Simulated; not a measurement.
The calculation used DFT PBE, scalar-relativistic, plane waves, PAW. Settings: cutoff 420 eV, Γ-centred meshes spaced at most about 0.3 Å⁻¹, and about 0.25 Å⁻¹ or finer for metals (2π included), Gaussian smearing. No spin polarisation.

Temperature and zero-point effects are left out.

**Question.** Order these relaxed structures of Hf4Ge2W by energy, lowest first, with the energy over the lowest of them.
A.

```
CELL_PARAMETERS angstrom
3.44879 0.00000 0.00000
0.00000 3.44879 0.00000
0.00000 0.00000 22.38903
ATOMIC_POSITIONS crystal
Hf 0.50000 0.00000 0.89560
Hf 0.00000 0.50000 0.10440
Hf 0.50000 0.00000 0.76039
Hf 0.00000 0.50000 0.67764
Hf 0.00000 0.50000 0.23961
Hf 0.50000 0.00000 0.32236
Hf 0.00000 0.50000 0.54087
Hf 0.50000 0.00000 0.45913
Ge 0.00000 0.50000 0.82961
Ge 0.50000 0.00000 0.17039
Ge 0.50000 0.00000 0.60901
Ge 0.00000 0.50000 0.39099
W 0.00000 0.50000 0.96717
W 0.50000 0.00000 0.03283
```

B.

```
CELL_PARAMETERS angstrom
-5.15193 5.15193 2.59912
5.15193 -5.15193 2.59912
5.15193 5.15193 -2.59912
ATOMIC_POSITIONS crystal
Hf 0.57620 0.28621 0.86241
Hf 0.78621 0.07620 0.86241
Hf 0.07620 0.21379 0.28998
Hf 0.28621 0.42380 0.71002
Hf 0.42380 0.71379 0.13759
Hf 0.21379 0.92380 0.13759
Hf 0.92380 0.78621 0.71002
Hf 0.71379 0.57620 0.28998
Ge 0.84117 0.34117 0.18234
Ge 0.34117 0.15883 0.50000
Ge 0.15883 0.65883 0.81766
Ge 0.65883 0.84117 0.50000
W 0.25000 0.75000 0.50000
W 0.75000 0.25000 0.50000
```

C.

```
CELL_PARAMETERS angstrom
6.27812 0.00000 0.00000
0.00000 6.27812 0.00000
0.00000 0.00000 3.51682
ATOMIC_POSITIONS crystal
Hf 0.25759 0.25759 0.00000
Hf 0.74241 0.74241 0.00000
Hf 0.74241 0.25759 0.00000
Hf 0.25759 0.74241 0.00000
Ge 0.50000 0.00000 0.50000
Ge 0.00000 0.50000 0.50000
W 0.00000 0.00000 0.50000
```

D.

```
CELL_PARAMETERS angstrom
4.41895 0.00000 0.00000
0.00000 4.41895 0.00000
0.00000 0.00000 7.19583
ATOMIC_POSITIONS crystal
Hf 0.00000 0.50000 0.24376
Hf 0.50000 0.00000 0.24376
Hf 0.00000 0.50000 0.75624
Hf 0.50000 0.00000 0.75624
Ge 0.50000 0.50000 0.00000
Ge 0.50000 0.50000 0.50000
W 0.00000 0.00000 0.50000
```

**Answer.** A (0 meV/atom), D (94 meV/atom), B (109 meV/atom), C (132 meV/atom). Forms: A P4/nmm; D P4/mmm; B I4/mcm; C P4/mmm. Counting Hf or W atoms around Ge (for each partner element, those within 1.25 times its shortest distance or 1.15 times the sum of covalent radii, where it is the nearest in units of that sum or under 1.3; a plus sign parts groups by distance over the sum of covalent radii; a slash parts the counts of unlike sites): A has Ge 10/8+2; D has Ge 8/8+4; B has Ge 10; C has Ge 8+2. All come from invented guesses. The lowest form computed isn't among them: it has space group I4/mmm (No. 139), 19.0 Å³/atom and lies 11 meV/atom below the best shown.

For metals, differences of a few meV/atom aren't resolved. Spin–orbit coupling, which can matter for Hf and W, is left out. Cells relaxed within their symmetry can be saddle points. Some types were kept out of the candidates beforehand, so the set may lack a known form.
